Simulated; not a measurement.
Level of theory: DFT PBE, scalar-relativistic, plane waves, PAW. All cells share a 420 eV cutoff and Γ-centred k meshes spaced about 0.3 Å⁻¹ or finer (0.25 for metals, 2π included). These runs have no spin polarisation.

All energies are static (0 K, no zero-point motion).

Two forms of MnSi3 were relaxed alike.

A. Space group P6_3/mmc (No. 194), hexagonal, a = 4.035 Å, c = 7.285 Å. Around Mn lie 5 Si at 2.33–2.40 Å and 6 Si at 2.64 Å; Si on a site of symmetry 3m has 1 Mn at 2.40 Å, 7 Si at 2.49–2.64 Å and 3 Mn at 2.64 Å; around Si on a site of symmetry -6m2 lie 3 Mn at 2.33 Å and 6 Si at 2.64 Å.

B. Space group P4_2/mnm (No. 136), tetragonal, a = 5.844 Å, c = 6.728 Å. Mn has 2 Si at 2.18 Å, 6 Si at 2.33–2.45 Å and 1 Mn at 2.76 Å; Si on a site of symmetry 2/m has 2 Mn at 2.18 Å; Si on a site of symmetry m has 1 Si at 2.31 Å and 3 Mn at 2.33–2.45 Å.

Task: Which form is favoured at zero pressure, and by what margin per atom?

Result: B is lower, by 21 meV/atom. A has the anti-Na3As type, space group P6_3/mmc (No. 194), 12.8 Å³/atom and no gap on its mesh; B has space group P4_2/mnm (No. 136), 14.4 Å³/atom and no gap. Counting Si atoms around Mn (those within 1.25 times the shortest such distance or 1.15 times the sum of covalent radii, 1.27 where that leaves under three; a plus sign parts nearer from farther groups), A has Mn 5+6 and B has Mn 8. A holds Si–Si bonds in all directions (shortest 2.49 Å); B holds Si–Si pairs (shortest 2.31 Å). The lower one is the more open, so pressure narrows the difference. Both come from trial cells of a structure search, whose lowest cell (P4/mmm, 14.1 Å³/atom) lies 65 meV/atom below the lower of the two.

For metals, differences of a few meV/atom aren't resolved. The zero gap of P4_2/mnm may come from the functional, which often closes small gaps, or the cell may be a true semimetal. Trial moments fell under 0.15 μB along the way in P6_3/mmc and P4_2/mnm; another start might hold them. With atoms moved at random, A came back. B had no clear such test and can be a saddle point. Some types were kept out of the candidates beforehand, so the set may lack a known form.

Time and hardware: 5 of the runs behind this (PBE cell relaxation; inputs of 4 to 16 atoms) took 47 s to 3.8 min of wall time each (median 2 min), on one thread of Intel Xeon Platinum 8259CL (Skylake/Cascade Lake). Launch command: `dft run input.yaml --threads 1 --pin off --max-ram 2560MiB --backend cpu --events-out ev --progress --plain --runs-dir out`. The hosts were shared, so the times are rough. The program was a development build.
